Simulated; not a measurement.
## ReSe2: the change of pressure with volume per atom

All results are calculated. Periodic Kohn-Sham DFT of a crystal at fixed atoms; pressure and stress are positive in compression; the energy is the free energy less that of spherical unpolarised free atoms; site moments are those in the method's own spheres, positive along +z.

Cell of the first row (space group Fm-3m, No. 225):
```
cell vectors (Å)
   0.0000     2.9813     2.9813
   2.9813     0.0000     2.9813
   2.9813     2.9813     0.0000
atoms (fractions of the cell vectors)
Re  0.00000  0.00000  0.00000
Se  0.25000  0.25000  0.25000
Se  0.75000  0.75000  0.75000
```

Settings of every row: method frozen-core PAW; functional PBE; relativity scalar; k mesh 10x10x10; filling fermi-dirac; smearing width 0.03 eV; wave cutoff 420 eV; paw set soft_2.

Atom start moment: 0 on all atoms.

Limits: no spin-orbit coupling on heavy atoms; the cell comes from a prototype or a list of computed structures and needn't be the stable phase.

```csv
row,volume per atom (Å³),pressure (GPa)
1,17.665,10.147
2,18.219,4.724
3,18.783,?
4,19.346,-3.921
5,19.91,-7.239
```

Question: what pressure should row 3 give?

Worked fit of pressure. Take u = (V_r/V)^(2/3) − 1 with V_r = 18.782 Å³ an atom, which is twice the finite (Eulerian) strain; such expansions in the strain, on which the Birch-Murnaghan equation of state is built, carry the rest volume and the bulk modulus. The shown rows have u = 0.04172, 0.0205, -0.01953, -0.03814. Least squares give pressure = 0.0386 + 215.386 × u + 644.65 × u² GPa; a straight line predicts inner rows, each left out in turn, worse (root mean square 0.59 against 0.0024 GPa). The rows lie off it by 0.000, -0.001, 0.001, -0.001. The pressure vanishes at u = -0.0002, or V = 18.79 Å³ an atom, and there the bulk modulus at fixed shape and fractions is B = −V dP/dV = (2/3)(1 + u) dP/du = 143 GPa. The withheld row has u = -4e-05, so the fit gives 0.0386 + 215.386 × (-4e-05) + 644.65 × (-4e-05)² = 0.030 GPa.

The calculation gave 0.032 GPa. The fit lies 0.002 GPa (6.3 % of the value, 0.012 % of the column's range) below it; its largest miss of a shown row is 0.001 GPa.

Run times: 5 timed runs behind this (inputs of 3 atoms) took 13 to 21 s of wall time each (median 13 s), on one thread of Intel Xeon Platinum 8559C (Emerald Rapids) or Intel Xeon at 2.5 GHz (Skylake/Cascade Lake). Launch command of the longest: `dft run input.yaml --threads 1 --pin off --max-ram 3072MiB --backend cpu --events-out ev --progress --plain --runs-dir out`. The hosts were shared, so the times are rough. The program was a development build.
